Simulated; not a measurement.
The calculation used DFT PBE, scalar-relativistic, plane waves, PAW. All cells share a 420 eV cutoff and Γ-centred k meshes spaced about 0.3 Å⁻¹ or finer (0.25 for metals, 2π included). These runs have no spin polarisation.

A search over trial structures of MoS2 gave this relaxed cell.

Space group P6_3/mmc (No. 194). a = 3.185 Å, b = 3.185 Å, c = 14.701 Å, α = 90.00°, β = 90.00°, γ = 120.00°
```tsv
atom	site	symmetry	x	y	z
Mo	2c	-6m2	0.6667	0.3333	0.7500
S	4f	3m.	0.3333	0.6667	0.6437
```

Q: Does it survive phonon and random-displacement tests?

A: As far as tested, yes. The phonons on a 3×3×1 q mesh of the computed 6-atom cell show no imaginary mode. After random moves of the atoms it relaxes back. The cell is of the 2H molybdenite type. Around Mo lie 6 S at 2.41 Å; S has 3 Mo at 2.41 Å.

Weakly bound directions are ill-defined at this level, which has no dispersion term.

Wall-clock times, where recorded: PBE cell relaxation (6 atoms), 29 s on one thread; PBE phonon run, 2.3 min on 3 threads. They ran on AMD EPYC 9R45 (Zen 5). Each time covers all that its run computed. The hosts were shared, so the times are rough. The program was a development build.
